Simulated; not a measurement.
Structure optimisation: zinc, A15

Level of theory: DFT, BLYP, plane waves (420 eV) with PAW, scalar-relativistic. The PAW files were generated under PBE, with cores re-solved for the functional.

k-point mesh 5×5×5, Fermi-Dirac smearing 0.1 eV, no spin polarisation. Cell and atoms relax.

Starting structure:

```cif
data_structure
_symmetry_space_group_name_H-M 'P 1'
_symmetry_Int_Tables_number 1
_cell_length_a 4.9554
_cell_length_b 4.9554
_cell_length_c 4.9554
_cell_angle_alpha 90.000
_cell_angle_beta 90.000
_cell_angle_gamma 90.000
_cell_volume 121.68
loop_
_atom_site_label
_atom_site_type_symbol
_atom_site_fract_x
_atom_site_fract_y
_atom_site_fract_z
_atom_site_occupancy
Zn1 Zn 0.00000 0.00000 0.00000 1
Zn2 Zn 0.50000 0.50000 0.50000 1
Zn3 Zn 0.25000 0.00000 0.50000 1
Zn4 Zn 0.75000 0.00000 0.50000 1
Zn5 Zn 0.50000 0.25000 0.00000 1
Zn6 Zn 0.50000 0.75000 0.00000 1
Zn7 Zn 0.00000 0.50000 0.25000 1
Zn8 Zn 0.00000 0.50000 0.75000 1
```

Q: What cell does the relaxation end in?

A: Pm-3n with a = 5.148 Å; 17.05 Å³ per atom against 15.21 at the start (12.1 %).

Q: How much energy does the relaxation gain?

A: 32.7 meV per atom.

Cost: the BLYP relaxation behind this (8 atoms in its input) took 7.6 s of wall time on 4 threads of Arm Neoverse V1, with a peak memory of 0.5 GiB. Launch command: `dft run input.yaml --threads 4 --pin off --max-ram 8192MiB --backend cpu --events-out ev --progress --plain --runs-dir out`. The host was shared, and the program was a development build.
